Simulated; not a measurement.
This AlCu₃ structure is the end of a relaxation. The cell was found from a structure generator's guess, not taken from experiment.

Theory: DFT PBE, scalar-relativistic, plane waves, PAW. Cutoff 420 eV, Γ-centred mesh, Gaussian smearing, no spin polarisation.

```
Al Cu
1.0
     2.67995    0.00000    0.00000
    -1.33998    2.32091    0.00000
     0.00000    0.00000    8.23380
Al Cu
1 3
Direct
  0.66667 0.33333 0.00000
  0.33333 0.66667 0.74943
  0.33333 0.66667 0.25057
  0.66667 0.33333 0.50000
```

Energies over the elements count from the elements' standard structures at the same level, with no fitted energy shifts.

Task: Find its symmetry and describe it.

Result: P-6m2 (No. 187), with Al and Cu ordered on hcp sites. Conventional cell: a = 2.680 Å, c = 8.234 Å. Al has 6 Cu at 2.58 Å and 6 Al at 2.68 Å; Cu on a site of symmetry 3m is surrounded by 9 Cu at 2.57–2.68 Å and 3 Al at 2.58 Å; Cu on a site of symmetry -6m2 has 12 Cu at 2.57–2.68 Å.

Task: What is its formation energy per atom?

Result: −0.06 eV/atom.

Task: Is it a metal?

Result: Yes, bands cross the Fermi level on the 18×18×6 mesh.

The last run used an 18×18×6 mesh (in the run's order of axes) for its 4-atom cell and Gaussian smearing of 0.10 eV. Symmetry constrained the relaxation, so the result can be a saddle point. Another cell of AlCu3 relaxed alike, in Cmmm, lies 87 meV/atom lower, so this cell isn't the stable form at this level.

Wall time of the runs with 4 atoms in the input, where recorded: PBE single point, 1.4 s; PBE cell relaxation (3 runs), 7 s to 4.6 min each. They ran on one thread of Intel Xeon 6975P-C (Granite Rapids). The times give a sense of scale, and aren't a controlled comparison. The hosts were shared, so the times are rough. The program was a development build.
